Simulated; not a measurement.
Method: DFT PBE, scalar-relativistic, plane waves, PAW. Settings: cutoff 420 eV, Γ-centred meshes spaced at most about 0.3 Å⁻¹, and about 0.25 Å⁻¹ or finer for metals (2π included), Gaussian smearing. No spin polarisation.

These are static total energies at zero pressure.

**Question.** Order these relaxed structures of TiH₅ by energy, lowest first, with the energy over the lowest of them.
1.

```
Ti H
1.0
    -1.86781    1.86781    2.30966
     1.86781   -1.86781    2.30966
     1.86781    1.86781   -2.30966
Ti H
1 5
Direct
  0.50000 0.50000 0.00000
  0.75000 0.25000 0.50000
  0.25000 0.75000 0.50000
  0.50000 0.00000 0.50000
  0.00000 0.50000 0.50000
  0.00000 0.00000 0.00000
```

2.

```
Ti H
1.0
     3.00591    0.00000    0.00000
    -1.50295    2.60319    0.00000
     0.00000    0.00000    3.91533
Ti H
1 5
Cartesian
  0.0000 0.0000 0.0000
  0.0000 1.7355 3.0012
  1.5030 0.8677 3.0012
  1.5030 0.8677 0.9141
  0.0000 1.7355 0.9141
  0.0000 0.0000 1.9577
```

**Answer.** 2 (0 meV/atom), 1 (458 meV/atom). Forms: cell 2 P6/mmm; cell 1 I4/mmm. Counting H atoms around Ti (those within 1.25 times the shortest such distance or 1.15 times the sum of covalent radii; a plus sign parts nearer from farther groups): cell 2 has Ti 14; cell 1 has Ti 4+10. Both come from invented guesses. The lowest form computed isn't among them: it has space group P1 (No. 1), 11.1 Å³/atom and lies 195 meV/atom below the best shown. Even the lowest of the cells shown lies +0.04 eV/atom against the elements.

With hydrogen, zero-point motion can shift such differences by 10 meV/atom or more. Cells relaxed within their symmetry can be saddle points. Some structure types and database cells were kept out of the candidates from the start, so a known form may be missing.
